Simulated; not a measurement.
# ZnS: relaxation

input.yaml:

```yaml
crystal:
  lattice:
    - [0.0, 2.706546, 2.706546]
    - [2.706546, 0.0, 2.706546]
    - [2.706546, 2.706546, 0.0]
  atoms:
    - { symbol: S, position: [0.0, 0.0, 0.0], spin: 2.0 }
    - { symbol: Zn, position: [0.25, 0.25, 0.25] }
  symmetry: { tolerance: 0.0003 }
kpoints:
  mp_grid: { grid: [6, 6, 6], shift: [0, 0, 0] }
scf:
  occupations: { method: fermi_dirac }
  max_iter: 75
hamiltonian:
  pseudopotentials: { kind: paw }
  xc: pbe
basis:
  ecutwfc: 420
output:
  forces: true
  stress: true
  eigenvalues: true
relax:
  max_steps: 40
  cell: {}
```

Launch command:

```bash
dft run input.yaml --threads 1 --pin off --max-ram 2560MiB --backend cpu --events-out ev --progress --plain --runs-dir out
```

Origin of the cell: a known structure type with other elements, at an estimated volume, so it need not be a known compound.

Output:

```
Error: inconsistent input (magnetization.spin_polarized): false but per-atom `spin:`, `per_species`, `initial_magnetization`, `magnetic_field`, or `spin_locking` is set
```

Why did it fail?

It holds a moment without spin polarisation: `magnetization` left out; `crystal.atoms[0].spin` typed as 2.0. The input was rejected before any iteration.

Timing: the run behind this (2 atoms in its input) lasted 0.03 s of wall time on one thread of Intel Xeon 6975P-C (Granite Rapids). The host was shared with other jobs. The program was a development build.
